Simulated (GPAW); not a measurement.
GaF, 2 atoms in the cell. Symmetry: F-43m, No. 216, cubic system. The conventional cell has a = 5.154 Å, b = 5.154 Å, c = 5.154 Å, α = 90.00°, β = 90.00°, γ = 90.00°. Ga (site symmetry -43m) is surrounded by 4 F at 2.23 Å. F (site symmetry -43m) is surrounded by 4 Ga at 2.23 Å. The cell was built by a generator and needn't be a form met in nature.

- Program: GPAW 26.7.0
- Task: relaxation of cell and atoms
- Functional: RPBE
- Dispersion: D3(BJ)
- Potentials or basis: the program's PAW data sets (release 1.2.1) made for this functional
- Cutoff: 800 eV
- Basis: pw
- k mesh: 9 × 9 × 9
- Occupations: fermi-dirac, width 0.05 eV
- Spin: no spin polarisation
- Maxiter: 150
- Optimizer: BFGS
- Fmax: 0.02 eV/Å
- Max steps: 40
- Convergence: density=1e-05 forces=0.0001

Potentials or basis: the program's PAW data sets (release 1.2.1) made for this functional, pw.

Launch:

```bash
$ OMP_NUM_THREADS=1 python run.py
```

Hardware: 1 thread of Arm Neoverse V2, with other jobs on the host.

How long does it take, and how much memory?

Run time: 2.4 min on 1 thread of Arm Neoverse V2 (shared host), peak memory 0.29 GiB. Counts: scf iterations 94, plane waves 1807, bands 13, k points 35, ion steps 9.
